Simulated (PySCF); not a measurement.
Molecule: FSiH3, in a box.

```
F Si H
1.0
    12.00000    0.00000    0.00000
     0.00000   12.00000    0.00000
     0.00000    0.00000   12.00000
F Si H
1 1 3
Direct
  0.41129 0.51634 0.59874
  0.52111 0.50116 0.52468
  0.48685 0.48672 0.40693
  0.58155 0.40128 0.56487
  0.59088 0.60222 0.53752
```

Base run:

| Property | Result |
| --- | --- |
| Program | PySCF 2.14.0 |
| Functional | PBE |
| Potentials or basis | cc-pvdz (all-electron) |
| k mesh | 1 × 1 × 1 |
| Occupations | fixed |
| Spin | no spin polarisation |

Its results: gap between the frontier levels 7.52 eV.

Q: After a change of settings the same cell gave: gap between the frontier levels 8.57 eV. Which change was it?
A. functional from PBE to r2SCANh; dispersion from none to D4
B. functional from PBE to BLYP; dispersion from none to D3(BJ)
C. functional from PBE to MN15-L
D. functional from PBE to B3PW91; dispersion from none to D3

A: C.

Caveats: this is a molecule in a periodic box at the Γ point, so its band gap is the HOMO-LUMO gap; the basis of atomic orbitals isn't converged, which shifts pressures, moduli and gaps.

Cost: 5 timed runs behind this (inputs of 5 atoms) took 5.9 to 16 s of wall time each (median 11 s), on 2 threads of Arm Neoverse V2. The hosts were shared with other jobs.
